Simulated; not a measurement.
The elements of this relaxed trial crystal are hidden behind letters.

```
lattice vectors (Å)
   5.3135    0.0000    0.0000
   0.0000    5.3135    0.0000
   0.0000    0.0000    5.3135
fractional positions
X 0.5000 0.0000 0.5000
X 0.5000 0.5000 0.0000
X 0.0000 0.5000 0.5000
Z 0.0000 0.0000 0.0000
Q 0.0000 0.5000 0.0000
Q 0.5000 0.5000 0.5000
Q 0.0000 0.0000 0.5000
Q 0.5000 0.0000 0.0000
```

All numbers below come from DFT PBE, scalar-relativistic, plane waves, PAW. Cutoff 420 eV, Γ-centred 8×8×8 mesh (8-atom cell), Gaussian smearing of 0.02 eV, no spin polarisation.

* Space group: Pm-3m (No. 221)
* Conventional cell: a = 5.313 Å
* Volume per atom: 18.75 Å³
* Density: 3.47 g/cm³
* Formation energy: −1.191 eV/atom
* Gap on the 8×8×8 mesh of the 8-atom cell: 0.52 eV

Energies are uncorrected and count from the elements' standard states at the same level.

Question: X is an s-block element of period 3, Z is a d-block element of period 5 and Q is a p-block element of period 3. Which elements are they?

Answer: X = Mg, Z = Cd, Q = S, so the formula is Mg3CdS4. Density times volume gives a mean mass of 3.47 × 18.75/1.6605 = 39.2 u per atom, and this set has 39.2 u. Mg is surrounded by 6 S at 2.66 Å; Cd has 6 S at 2.66 Å; around S on a site of symmetry 4/mmm lie 2 Cd at 2.66 Å and 4 Mg at 2.66 Å; 1 more site not described. Other sets within the hints have nearly the same mass, so mass alone doesn't settle it; this one was computed.

Kohn–Sham gaps at this level usually fall short of measured ones. A structure relaxed within its symmetry needn't be a true minimum. Another cell of Mg3CdS4 relaxed alike, in P-4m2, lies 44 meV/atom lower, so this cell isn't the stable form at this level.

Wall times with 8 atoms in the input, where recorded: PBE single point, 10 s; PBE cell relaxation (3 runs), 49 s to 1.9 min each. They ran on one thread of Intel Xeon at 2.5 GHz (Skylake/Cascade Lake). Launch command: `dft run input.yaml --threads 1 --pin off --max-ram 2560MiB --backend cpu --events-out ev --progress --plain --runs-dir out`. This isn't a like-for-like benchmark. The hosts were shared with other jobs. The program was a development build.
